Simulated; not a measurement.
Computed with DFT PBE, scalar-relativistic, plane waves, PAW. Several structures of Ge2BiO2 were relaxed, and the powder pattern of one of them was computed from 10° to 70° in 2θ (λ = 1.5406 Å; lines under 1 % are left out).

Cu Kα1 powder pattern (kinematic, no thermal factors).
2θ (°) (relative intensity): 18.79 (9), 22.74 (17), 29.66 (100), 38.12 (16), 39.93 (50), 44.48 (6), 44.84 (9), 46.44 (3), 50.52 (24), 56.38 (31), 58.65 (1), 61.58 (4), 62.87 (3), 63.74 (11), 66.25 (22)

Task: Which structure gives it?
A.

Space group P4mm (No. 99). a = 4.089 Å, b = 4.089 Å, c = 5.628 Å, α = 90.00°, β = 90.00°, γ = 90.00°
| atom | site | symmetry | x | y | z |
| --- | --- | --- | --- | --- | --- |
| Ge | 2c | 2mm. | 0.5000 | 0.0000 | 0.1054 |
| Bi | 1b | 4mm | 0.5000 | 0.5000 | 0.6169 |
| O | 2c | 2mm. | 0.5000 | 0.0000 | 0.4406 |

B.

Space group P-3m1 (No. 164). a = 3.390 Å, b = 3.390 Å, c = 9.132 Å, α = 90.00°, β = 90.00°, γ = 120.00°
```tsv
atom	site	symmetry	x	y	z
Ge	2d	3m.	0.3333	0.6667	0.6302
Bi	1a	-3m.	0.0000	0.0000	0.0000
O	2c	3m.	0.0000	0.0000	0.7192
```

C.

Space group P6mm (No. 183). a = 4.512 Å, b = 4.512 Å, c = 4.718 Å, α = 90.00°, β = 90.00°, γ = 120.00°
```tsv
atom	site	symmetry	x	y	z
Ge	2b	3m.	0.3333	0.6667	0.7008
Bi	1a	6mm	0.0000	0.0000	0.1517
O	2b	3m.	0.3333	0.6667	0.0957
```

Result: C. Its strongest line, at 2θ = 29.66°, has d = λ/(2 sin θ) = 3.010 Å and is the (1 0 1) reflection of the conventional P6mm cell with a = 4.512 Å, c = 4.718 Å. The others have their strongest lines at 34.9° (A); 32.0° (B).

The cells needn't be stable.
